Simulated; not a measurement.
# BaS: the cost of one run

Computed, not measured: unnamed code, DFT, PBE, spin-orbit coupling, plane waves, PAW.

## (1) The cell

Cell: a = 4.745 Å, b = 4.643 Å, c = 4.584 Å, α = 58.20°, β = 58.99°, γ = 59.25°. First neighbours, in Å: Ba1: 6 S at 3.16 to 3.37; S2: 6 Ba at 3.16 to 3.37.

The coordinates stand in the input below.

It starts from an earlier solution of the starting cell (checkpoint.read).

## (2) The walk to rest

The input, input.yaml:

```yaml
crystal:
  lattice:
    - [-0.00365679, 3.35093301, 3.3601393]
    - [3.27946336, 0.07032394, 3.28615956]
    - [3.24141731, 3.23890723, 0.10836899]
  atoms:
    - { symbol: Ba, position: [0.98772, 0.011357, 0.991677] }
    - { symbol: S, position: [0.494213, 0.494701, 0.518323] }
kpoints:
  mp_grid: { grid: [5, 5, 5], shift: [0.5, 0.5, 0.0] }
magnetization:
  noncollinear: true
  spin_orbit: true
scf:
  occupations: { method: fermi_dirac }
  lower_state_search: "off"
hamiltonian:
  pseudopotentials: { kind: paw_fr }
  xc: pbe
basis:
  ecutwfc: 420
  fft_grid_basis: typed
relax:
  max_steps: 80
  cell: { p_target: 0.0 }
  f_tol: 0.03
output:
  forces: true
  stress: true
  eigenvalues: true
  bader: true
  populations: true
  elf: true
  write_potential: true
  volumetric_format: npy
  dos:
    e_range: [-12, 8]
    de: 0.05
    projected: { site_lists: { Ba: [Ba], S: [S] } }
    method: { smearing: { sigma: 0.1, scheme: gaussian } }
checkpoint:
  read: saved_state
```

Launch:

```console
$ dft run input.yaml --threads 2 --pin off --max-ram 3584MiB --backend cpu --events-out ev --progress --plain --runs-dir out
```

**Question.** How long does this run take on 2 threads of Intel Xeon 6975P-C (Granite Rapids), shared host, and how much memory does it need?

About 68 s, with a peak of 0.67 GiB.
